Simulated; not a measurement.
# EuCl2: settings compared

The input file (plane waves):

```yaml
crystal:
  lattice:
    - [3.40452388, 3.40452388, 0.0]
    - [-3.40452388, 3.40452388, 0.0]
    - [0.0, 0.0, 6.80904775]
  atoms:
    - { symbol: Eu, position: [0.0, 0.0, 0.0], spin: 6.9 }
    - { symbol: Eu, position: [0.5, 0.5, 0.5], spin: 6.9 }
    - { symbol: Cl, position: [0.5, 0.0, 0.25] }
    - { symbol: Cl, position: [0.0, 0.5, 0.75] }
    - { symbol: Cl, position: [0.5, 0.0, 0.75] }
    - { symbol: Cl, position: [0.0, 0.5, 0.25] }
kpoints:
  mp_grid: { grid: [4, 4, 3], shift: [0, 0, 0] }
magnetization:
  spin_polarized: true
scf:
  occupations: { method: gaussian, width: 0.011 }
hamiltonian:
  pseudopotentials: { kind: paw }
  xc: pbe
  hubbard:
    projectors: all-electron-ortho-atomic
    sites: [{ species: Eu, l: f, u_eff: 6.44 }]
basis:
  ecutwfc: 420
output:
  forces: true
  stress: true
  eigenvalues: true
```

Run with:

```bash
dft run input.yaml --threads 1 --pin off --max-ram 2560MiB --backend cpu --events-out ev --progress --plain --runs-dir out
```

Origin of the cell: a known structure type with other elements, at an estimated volume, so it need not be a known compound.

Output of this run (shortened):

```
Eu: projections on atomic orbitals take those of the free atom [Kr 4d10] 4f7 5s2 5p6 5d0 6s2, of charge +0.00 (hamiltonian.pseudopotentials.projection_atoms); the dataset's partial waves leav […]
Cl: projections on atomic orbitals take those of the free atom [Ne] 3s2 3p5, of charge +0.00 (hamiltonian.pseudopotentials.projection_atoms); the dataset's partial waves leave at most 2.1e-7 […]
Pseudopotentials: kind: paw
Pseudopotential: Eu, paw, valence charge 17, recommended cutoff 420 eV (normal), Eu.paw
Pseudopotential: Cl, paw, valence charge 7, recommended cutoff 420 eV (normal), Cl.paw
Functional definition: PBE
  exchange = pbe_x(kappa = kappa, mu = beta*pi^2/3)
  correlation = pbe_c(beta = beta)
Crystal: 6 atoms, lattice volume = 157.844 Å³
Basis set: ecut = 420 eV, 3043 PW (Γ), exchange–correlation on 72×72×96 points (8 copies of the dense FFT grid, shifted against one another)
Bands: 49, of which v1, the nominal top of the filled ones, is band 31 counted from 1 (30 counted from 0)
Symmetry: 32 space group operations
[… 7 lines left out …]
Initial density: superposition of atomic densities (chi_scale 0.1, normalization cell)
Functional: x = pbe(κ = 0.804, μ = 0.219515), c = pbe(β = 0.066725)
SCF iter   1: F=—  HF=-21860.228944 eV  Δρ=5.87e-2  dr2=6.29e0  dr2_m=1.43e0  M=14.000 μB ∫|m|=14.147 μB  defer=24
SCF iter   2: F=—  HF=-21861.831796 eV  Δρ=3.24e-2  dr2=2.06e0  dr2_m=5.26e-1  M=14.000 μB ∫|m|=14.144 μB  defer=1
SCF iter   3: F=—  HF=-21864.344480 eV  Δρ=1.08e-2  dr2=3.15e-1  dr2_m=6.29e-2  M=14.000 μB ∫|m|=14.162 μB
SCF iter   4: F=—  HF=-21864.909074 eV  Δρ=1.49e-3  dr2=2.05e-2  dr2_m=2.87e-4  M=14.000 μB ∫|m|=14.174 μB
SCF iter   5: F=—  HF=-21864.928124 eV  Δρ=4.98e-4  dr2=3.01e-3  dr2_m=4.75e-6  M=14.000 μB ∫|m|=14.175 μB
[… 4 lines left out …]
SCF iter   3: F=—  HF=-21864.933380 eV  Δρ=3.61e-5  dr2=6.06e-6  dr2_m=1.88e-7  M=14.000 μB ∫|m|=14.174 μB
SCF iter   4: F=—  HF=-21864.933378 eV  Δρ=6.25e-6  dr2=5.13e-7  dr2_m=4.98e-9  M=14.000 μB ∫|m|=14.174 μB
SCF iter   5: F=-21864.933379 eV  HF=-21864.933379 eV  Δρ=2.11e-6  dr2=2.67e-8  dr2_m=1.23e-9  M=14.000 μB ∫|m|=14.174 μB
SCF iter   6: F=-21864.933379 eV  HF=-21864.933379 eV  Δρ=8.01e-7  dr2=3.35e-9  dr2_m=2.85e-11  M=14.000 μB ∫|m|=14.174 μB
SCF iter   7: F=-21864.933379 eV  HF=-21864.933379 eV  Δρ=1.24e-6  dr2=4.12e-9  dr2_m=3.43e-10  M=14.000 μB ∫|m|=14.174 μB
SCF 1 converged in 7 iterations: F = -21864.933379 eV  dr2 = 4.12e-9
SCF converged after 14 iterations (7 of them in the search for the orbital order of the open f shells)
an eigenvalue changed by more than its tolerance at an iteration that met the thresholds in force, so the SCF went on 2 times, its first undamped step at iteration 6 of the SCF that gives the […]
Magnetization: 14.0000 μB (38.0000 up, 24.0000 down)
Absolute magnetization: 14.1743 μB (∫|ρ↑−ρ↓|, with the PAW one-centre terms)
Spin contamination: 0.0127 ħ² per cell (⟨S²⟩ above its minimum at these occupations)
Per-site moments (μB) at R_I (Å): [(6.879935, 1.216217), (6.879935, 1.216217), (-0.015936, 1.216217), (-0.015936, 1.216217), (-0.015936, 1.216217), (-0.015936, 1.216217)]
Free energy (F): -21864.933379 eV
Harris-Foulkes:  -21864.933379 eV  (|F-HF|=4.75e-9)
Internal energy: -21864.933379 eV  (E = F + TS)
E sigma→0 (E₀):  -21864.933379 eV
Fermi energy:    8.122760 eV
--- Per-component energies (eV) ---
  E_band       = -147.205409
  E_kinetic    = 1348.948584
  E_local      = -5412.766444  (includes V_loc(G=0)·N_el)
  E_nonlocal   = 1081.493715
  E_hartree    = 2111.543703
  E_xc         = -784.410764
  E_vxc        = -895.886666  (∫ρ·V_xc dr)
  E_hubbard    = 0.152695  (on-site DFT+U / exact-exchange correction)
  E_vhub       = -44.827172  (the Hubbard potential's part of the band-sum identity)
  E_paw        = -15424.448091  (= ΣΔE_a)
  E_vpaw       = -447.259496  (= ΣTr[D̂ρ^β])
  E_aug_tail   = 0.000360  (compensation charges beyond the density's cutoff)
  E_ewald      = -4785.447137
  E_smearing   = -0.000000  (= −TS)
[… 5 lines left out …]
  atom   3  Cl     0.000000     0.000000    -0.000000
  atom   4  Cl     0.000000     0.000000     0.000000
  atom   5  Cl    -0.000000    -0.000000     0.000000
  atom   6  Cl    -0.000000    -0.000000     0.000000
  max |Σ_I F_I| component: 7.81e-18 eV/Å
--- Stress (GPa, compression-positive) ---
        3.962161      -0.000000       0.000000
        0.000000       3.962161       0.000000
        0.000000       0.000000       3.968421
  P = ⅓ Tr σ = 3.9642 GPa (39.642 kbar)
Occupation matrices written to <dir>
```

The same input was run again with these changes:

1. `scf.occupations.method` gaussian → fermi_dirac; `scf.occupations.width` 0.011 → 0.2; `hamiltonian.dispersion` default → d3bjatm
2. `scf.occupations.method` gaussian → methfessel_paxton; `scf.occupations.width` 0.011 → 0.001; `scf.convergence.dr2_threshold` default → 1.0e-05; `scf.n_extra_bands` default → 32
3. `scf.mixing.preconditioner` default → kerker
4. `scf.initial_density.chi_scale` default → 0.0

```json
{"run": "base", "end": "converged", "SCF iterations": "14", "P (GPa)": "3.96", "max force component (eV/Å)": "0.000", "moment (μB)": "14.00", "ΔE(σ→0) (meV/atom)": "0"}
{"run": "1", "end": "converged", "SCF iterations": "12", "P (GPa)": "2.53", "max force component (eV/Å)": "0.000", "moment (μB)": "14.00", "ΔE(σ→0) (meV/atom)": "–"}
{"run": "2", "end": "converged", "SCF iterations": "11", "P (GPa)": "3.96", "max force component (eV/Å)": "0.000", "moment (μB)": "14.00", "ΔE(σ→0) (meV/atom)": "0.00"}
{"run": "3", "end": "converged", "SCF iterations": "13", "P (GPa)": "3.96", "max force component (eV/Å)": "0.000", "moment (μB)": "14.00", "ΔE(σ→0) (meV/atom)": "0.00"}
{"run": "4", "end": "converged", "SCF iterations": "14", "P (GPa)": "3.96", "max force component (eV/Å)": "0.000", "moment (μB)": "14.00", "ΔE(σ→0) (meV/atom)": "0.00"}
```

Energies are compared only where functional, datasets, charge and starting cell are the same.

Not properties of the system: run 1 (too coarse or loose: `scf.occupations.width` = 0.2).

Caveats of the base run: no spin-orbit coupling, though heavy elements are present; one start, so the magnetic state may not be the lowest.

Run 1: wide smearing.
Run 2: the SCF threshold is loose for forces.

The base run took 41 s on 1 thread of Arm Neoverse V1, with other jobs on the host, peak memory 0.51 GiB, from the program's own first density.
